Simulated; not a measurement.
# Structure search for Zn2S

Method: DFT PBE, scalar-relativistic, plane waves, PAW. Settings: cutoff 420 eV, Γ-centred meshes spaced at most about 0.3 Å⁻¹, and about 0.25 Å⁻¹ or finer for metals (2π included), Gaussian smearing. No spin polarisation.

Formation energies are uncorrected and refer to the elements' standard structures at the same level.

All energies are static (0 K, no zero-point motion). The comparison covers the computed candidates alone. For metals, differences of a few meV/atom aren't resolved. Weakly bound directions are ill-defined at this level, which has no dispersion term (Pnma, P4/nmm at 18.3 Å³/atom, P4/mmm at 30.6 Å³/atom), and this can change margins and order among such cells. Kohn–Sham gaps at this level usually fall short of measured ones. The reference form of S is held partly by dispersion forces, which this level lacks.

Invented guesses were relaxed alike, and ends that match in structure were merged. ΔE counts from the first row. Coordination counts S atoms around Zn (those within 1.25 times the shortest such distance or 1.15 times the sum of covalent radii, 1.27 where that leaves under three; a plus sign parts nearer from farther groups; the shortest distance is added where it exceeds 1.18 times the sum of covalent radii; a slash parts the counts of unlike sites). The ends were matched against large subsets of the Crystallography Open Database and the Materials Project, so a missing match doesn't prove that a structure is unreported.

```csv
#,reached from,type and space group,atoms,Å³/atom,coordination,ΔE (meV/atom),gap on mesh (eV),in databases
1,"a relaxed cell, shaken at random and relaxed again",C2 (No. 5),9,19.8,Zn 2/4/5 from 3.9 Å,0,0.00,no match
2,a cell proposed by chemical analogy,P-4m2 (No. 115),9,19.1,Zn 2/2 from 3.5 Å/4,30,0.00,no match
3,"a relaxed cell, shaken at random and relaxed again",P3m1 (No. 156),6,20.0,Zn 1/3/4/3+3 from 3.4 Å,80,0.00,no match
4,a cell proposed by chemical analogy,Pnma (No. 62),12,19.1,Zn 1/3,135,0.25,no match
5,Ta2Se type (P4/nmm),P4/nmm (No. 129),6,17.4,Zn 1/4+1,156,0.00,no match
6,anti-quartz type (P3_121),P3_121 (No. 152),9,26.9,Zn 2,178,1.33,no match
7,YCd2 type (P-3m1),"anti-cadmium iodide, P-3m1 (No. 164)",3,17.3,Zn 3,181,0.00,no match
8,Cu2Sb type (P4/nmm),P4/nmm (No. 129),6,18.3,Zn 4 from 3.4 Å/5,236,0.00,no match
9,Tl2Pt type (I4/mcm),I4/mcm (No. 140),6,17.5,Zn 2,514,0.00,no match
10,Fe2P type (P-62m),P-62m (No. 189),9,17.7,Zn 4/5 from 2.8 Å,532,0.00,no match
11,TbH2 type (Fm-3m),"anti-fluorite, Fm-3m (No. 225)",3,19.7,Zn 4,551,0.00,no match
12,random cell,P4/mmm (No. 123),3,17.8,Zn 1,627,0.00,no match
13,CeFe2 type (Fd-3m),Fd-3m (No. 227),6,16.5,Zn 6 from 3.0 Å,662,0.00,no match
14,Li2Pt type (P6/mmm),"AlB2, P6/mmm (No. 191)",3,18.2,Zn 6 from 3.0 Å,700,0.00,no match
15,random cell,P4/mmm (No. 123),3,30.6,Zn 2,740,0.00,no match
```

The lowest: Space group C2 (No. 5), monoclinic, a = 5.320 Å, b = 5.261 Å, c = 12.846 Å, β = 96.8°. Zn on its first site has 4 S at 2.34–2.35 Å and 12 Zn at 3.74–3.99 Å; Zn on its second site has 6 Zn at 2.57–2.69 Å and 1 Zn at 2.85 Å; Zn on its third site is surrounded by 2 S at 2.37–2.38 Å and 3 Zn at 2.67–2.69 Å; S on a site of symmetry 2 has 4 Zn at 2.34 Å; S on a site of symmetry 1 has 4 Zn at 2.34–2.38 Å. Its energy over the elements is −0.41 eV/atom. Whether it is stable depends on the other phases of the system, which aren't compared here. An observed structure of this formula, if there is one, may be missing.

```cif
data_structure
_symmetry_space_group_name_H-M 'C2'
_symmetry_Int_Tables_number 5
_cell_length_a 5.3199
_cell_length_b 5.2606
_cell_length_c 12.8464
_cell_angle_alpha 90.000
_cell_angle_beta 96.830
_cell_angle_gamma 90.000
_cell_volume 356.96
loop_
_atom_site_label
_atom_site_type_symbol
_atom_site_symmetry_multiplicity
_atom_site_Wyckoff_symbol
_atom_site_fract_x
_atom_site_fract_y
_atom_site_fract_z
_atom_site_occupancy
Zn1 Zn 4 c 0.71853 0.70190 0.89009 1
Zn2 Zn 4 c 0.26912 0.39590 0.52028 1
Zn3 Zn 4 c 0.86755 0.72024 0.33477 1
S1 S 2 a 0.00000 0.95197 0.00000 1
S2 S 4 c 0.06441 0.45130 0.22065 1
```

The second: Space group P-4m2 (No. 115), tetragonal, a = 3.665 Å, c = 12.791 Å. Around Zn on its first site lie 4 S at 2.33 Å and 12 Zn at 3.67–3.93 Å; Zn on its second site has 1 Zn at 2.58 Å and 8 Zn at 2.84–2.96 Å; Zn on its third site has 2 S at 2.38 Å, 1 Zn at 2.58 Å and 4 Zn at 2.96 Å; S on a site of symmetry -4m2 has 4 Zn at 2.33 Å; 1 more site not described. Counting S atoms around Zn, the first has Zn 2/4/5 from 3.9 Å and the second has Zn 2/2 from 3.5 Å/4. Shaken at random and relaxed again, row 11 falls into row 3, 0.47 eV/atom lower, so it is a saddle point or a shallow minimum. Cells without such a test can be saddle points.

```cif
data_structure
_symmetry_space_group_name_H-M 'P 1'
_symmetry_Int_Tables_number 1
_cell_length_a 3.6655
_cell_length_b 3.6655
_cell_length_c 12.7910
_cell_angle_alpha 90.000
_cell_angle_beta 90.000
_cell_angle_gamma 90.000
_cell_volume 171.86
loop_
_atom_site_label
_atom_site_type_symbol
_atom_site_fract_x
_atom_site_fract_y
_atom_site_fract_z
_atom_site_occupancy
Zn1 Zn 0.50000 0.00000 0.88791 1
Zn2 Zn 0.00000 0.50000 0.11209 1
Zn3 Zn 0.50000 0.00000 0.54502 1
Zn4 Zn 0.00000 0.50000 0.45498 1
Zn5 Zn 0.50000 0.00000 0.34323 1
Zn6 Zn 0.00000 0.50000 0.65677 1
S1 S 0.00000 0.00000 0.00000 1
S2 S 0.50000 0.50000 0.22490 1
S3 S 0.50000 0.50000 0.77510 1
```

Some types were kept out of the candidates beforehand, so the set may lack a known form.
